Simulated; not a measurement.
CsRe:

```xyz
2
Lattice="0.0000 3.4223 3.4223 3.4223 0.0000 3.4223 3.4223 3.4223 0.0000" Properties=species:S:1:pos:R:3 pbc="T T T"
Cs    1.7112    1.7112    1.7112
Re    3.4223    3.4223    3.4223
```

The cell was built by a generator and needn't be a form met in nature.

Base run:

- Program: an electronic-structure code
- Functional: LDA
- Potentials or basis: built-in PAW
- Cutoff: 420 eV (not typed: the program's choice for these potentials)
- k mesh: 7 × 7 × 7
- Occupations: fermi-dirac, width 0.05 eV
- Spin: no spin polarisation

Its results: band gap on the k mesh none (metal or under the smearing width); pressure -4.6 GPa.

Question: After a change of settings the same cell gave: band gap on the k mesh none (metal or under the smearing width); pressure -1.5 GPa. Which change was it?
A. functional from LDA to revPBE
B. functional from LDA to PBE
C. functional from LDA to BLYP
D. functional from LDA to RPBE

Answer: B.

PBE binds less tightly than LDA, so the same cell stands under more pressure.

Caveats: spin-orbit coupling is left out, which moves the levels of the heavy elements; the PAW data sets come from PBE, with cores solved anew for the run's functional, which leaves a small shift of forces and pressure (some runs).

Run times: 7 timed runs behind this (inputs of 2 atoms) took 5.3 to 10 s of wall time each (median 5.5 s), on 2 threads of Arm Neoverse V2. Of these: PBE band structure, 5.3 s; BLYP band structure, 5.3 s; revPBE band structure, 7.5 s; LDA band structure, 7.6 s. The times give a sense of scale, and aren't a controlled comparison. The hosts were shared with other jobs. The program was a development build.
